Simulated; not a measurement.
Cu Kα1 powder pattern (kinematic, no thermal factors).
2θ (°) (relative intensity): 22.46 (100), 24.47 (33), 25.62 (2), 31.98 (34), 33.46 (75), 40.67 (53), 45.85 (19), 50.16 (7), 51.64 (23), 52.65 (18), 55.61 (18), 57.94 (32), 60.73 (12), 66.86 (6), 70.30 (11), 71.51 (4), 72.35 (7), 74.85 (15), 76.04 (6), 76.86 (7), 78.96 (1), 81.29 (14), 83.36 (6), 87.72 (6), 88.07 (6), 89.22 (5)

The pattern is computed from a structure relaxed with DFT PBE, scalar-relativistic, plane waves, PAW. No spin polarisation. Its elements are F, Tl.

**Question.** Give the structure.

**Answer.** TlF.
Space group P4_2/mmc (No. 131). a = 3.955 Å, b = 3.955 Å, c = 7.269 Å, α = 90.00°, β = 90.00°, γ = 90.00°
```tsv
atom	site	symmetry	x	y	z
Tl	2f	-4m2	0.5000	0.5000	0.2500
F	2c	mmm.	0.0000	0.5000	0.0000
```

A pattern alone doesn't exclude other cells with like lines; this is the one computed.

Another cell of TlF relaxed alike, in F-43m, lies 68 meV/atom lower, so this cell isn't the stable form at this level.

It was reached by relaxing an invented guess, and it needn't be the stable form of this composition.

Wall times, where recorded: PBE cell relaxation (2 runs, 2 to 4 atoms), 4.8 to 30 s each; PBE single point (4 atoms), 59 s. They ran on one thread of Arm Neoverse V1. This isn't a like-for-like benchmark. The hosts were shared, and the program was a development build.
